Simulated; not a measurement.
**Competing defect configurations in zincblende AlP, charge +2**

Calculated with an electronic-structure code (density functional theory, PAW, plane waves); no spin–orbit coupling unless a column names it. Supercell Al32P32Be, charge +2, a = 10.940 Å, b = 10.940 Å, c = 10.940 Å, α = 90.00°, β = 90.00°, γ = 90.00°, the single k point (¼, ¼, ¼) without its symmetry partners. All starts hold the same atoms, so total energies compare directly. Each was relaxed with PBEsol in a fixed cell; other functionals are single points on PBEsol atoms.

Starts (places in fractions of the cell):
- start 1: Be started at a second open point at (0.500, 0.500, 0.750)
- start 2: Be started in the widest void at (0.375, 0.375, 0.375)
- start 3: Be started on a P site and P started in the widest void, 2.73 Å apart on the ideal sites at (0.625, 0.625, 0.625; 0.625, 0.625, 0.375)
- start 4: Be started on an Al site and Al started in the widest void, 2.37 Å apart on the ideal sites at (0.500, 0.500, 0.500; 0.375, 0.375, 0.375)
- start 5: an added Be started as a split pair with an Al atom at (0.500, 0.500, 0.500)
- start 6: an added Be started as a split pair with a P atom at (0.625, 0.625, 0.625)
- start 7: Be started midway between two neighbours at (0.562, 0.562, 0.562)

Q: Which start is likely to end lowest, and by about how much?

A: PBEsol: start 1, start 2, start 6 (one structure), by 1.05 eV over the next; r²SCAN: start 1, start 2, start 6 (one structure), by 1.21 eV over the next; HSE06: start 1, start 2, start 6 (one structure), by 1.19 eV over the next.

```tsv
start	PBEsol energy above the lowest (eV)	r²SCAN energy above the lowest (eV)	HSE06 energy above the lowest (eV)	moment (μB; PBEsol, HSE06)	nearest atoms at the end (Å)
start 1	0.00	0.00	0.00	0 (no spin)	P 2.28, P 2.28, P 2.29, P 2.31
start 2	0.00	0.00	0.00	0 (no spin)	P 2.28, P 2.28, P 2.29, P 2.32
start 3	4.75	5.51	5.58	0 (no spin)	P 2.01, Al 2.46, Al 2.46, Al 2.59
start 4	1.20	1.43	1.43	0 (no spin)	P 2.10, P 2.31, P 2.31, P 2.31
start 5	1.05	1.21	1.19	0 (no spin)	Al 2.31, P 2.36, P 2.38, P 2.38
start 6	0.00	0.00	0.00	0 (no spin)	P 2.28, P 2.28, P 2.29, P 2.32
start 7	1.20	1.43	1.43	0 (no spin)	P 2.10, P 2.31, P 2.31, P 2.31
```

The functionals agree on the lowest. By HSE06 the Boltzmann weight of the second against the lowest is about 1e-06 at 1000 K, before site counts and vibrations. In start 2, start 6, start 7 an atom moved over 1.2 Å, so the end is another structure than the start's name says.

Nearest atoms count from the first placed atom, else from the first vacant site. Each end is a point of small forces, not tested as a minimum, and a lower structure may exist that no start reached.

Wall time of the runs with 65 atoms in the input: r2SCAN single point (7 runs), 36 to 42 s each; PBEsol relaxation (7 runs), 30 s to 2.5 min each; HSE06 single point (7 runs), 2.6 to 3.4 min each. They ran on 7 threads of Arm Neoverse V2. Launch command: `dft run in.yaml --threads 7 --pin off --max-ram 13300MiB --runs-dir r --events-out ev --progress --plain`. This isn't a like-for-like benchmark. The hosts were shared with other jobs. The program was a development build.
